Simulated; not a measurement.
# Computed properties of ZnSnN₂ (ordering on wurtzite)

All numbers come from a PAW code. Non-magnetic throughout. Whether this structure exists isn't addressed.

The cell is ZnSnN₂ as one 4-atom ordering (P3m1) on the wurtzite lattice; cell and atoms were relaxed with r2SCAN. Space group P3m1 (No. 156), trigonal; a = 3.388 Å, c = 5.465 Å in the conventional setting, 13.58 Å³ an atom. Zn has 4 N at 2.03–2.10 Å; Sn has 4 N at 2.02–2.11 Å; N has 1 Zn at 2.10 Å and 3 Sn at 2.11 Å; N has 1 Sn at 2.02 Å and 3 Zn at 2.03 Å.

```
Zn Sn N
1.0
     3.38847    0.00000    0.00000
    -1.69423    2.93450    0.00000
     0.00000    0.00000    5.46457
Zn Sn N
1 1 2
Direct
  0.33333 0.66667 0.98423
  0.66667 0.33333 0.51410
  0.33333 0.66667 0.36853
  0.66667 0.33333 0.88313
```

Relaxed lattice by functional, symmetry kept:
```
functional   k mesh  a (Å)  c (Å)  volume (Å³/atom)
       PBE  12×12×4  3.422  5.537             14.04
    r2SCAN  12×12×4  3.388  5.465             13.58
    PBEsol  12×12×4  3.379  5.456             13.49
       LDA  12×12×4  3.348  5.398             13.10
```

On this one geometry the levels give:

| level | k mesh | gap (eV) | kind | edges | least direct gap (eV) |
| --- | --- | --- | --- | --- | --- |
| LDA | 12×12×6 | none (overlap 0.04) | – | – | – |
| PBE | 12×12×6 | none (overlap 0.03) | – | – | – |
| PBE+SOC | 12×12×6 | none (overlap 0.01) | – | – | – |
| r2SCAN | 12×12×6 | none (overlap 0.01) | – | – | – |

All runs use a smearing of 0.02 eV.
Wave cutoffs: 420 eV, 500 eV (r2SCAN).
Points off the special ones are mesh points or PBE's searched band edges, reused at the other levels. Set aside, since their points miss a band edge that the other levels read or their mesh is too coarse: PBE0.

With r2SCAN the bands overlap by 0.01 eV (counted from 1, band 18 peaks at Γ and band 19 bottoms out at Γ–A (0.33 of the way from Γ)): no gap. With PBE+SOC the bands overlap by 0.01 eV (counted from 1, band 36 peaks at Γ and band 37 bottoms out at Γ–A (0.33 of the way from Γ)): no gap. With so small a gap spin-orbit coupling can invert the bands, which the size of the gap doesn't show: the edges may have crossed and parted again.

No level opens a gap, but no hybrid is among them, and semilocal functionals can close a real gap.

Only the levels marked +SOC include spin-orbit coupling.

Timing: 8 timed runs behind this (inputs of 4 atoms) took 16 s to 2 min of wall time each (median 56 s), on 2 threads of Arm Neoverse N1. Of these: LDA single point, 16 s; PBE band structure, 18 s; r2SCAN single point, 37 s; LDA relaxation, 56 s; PBE relaxation, 78 s; r2SCAN relaxation, 2 min. Launch command: `dft run input.yaml --threads 2 --pin off --max-ram 2211MiB --backend cpu --events-out ev --progress --plain --runs-dir out`. This isn't a like-for-like benchmark. The hosts were shared with other jobs. The program was a development build.
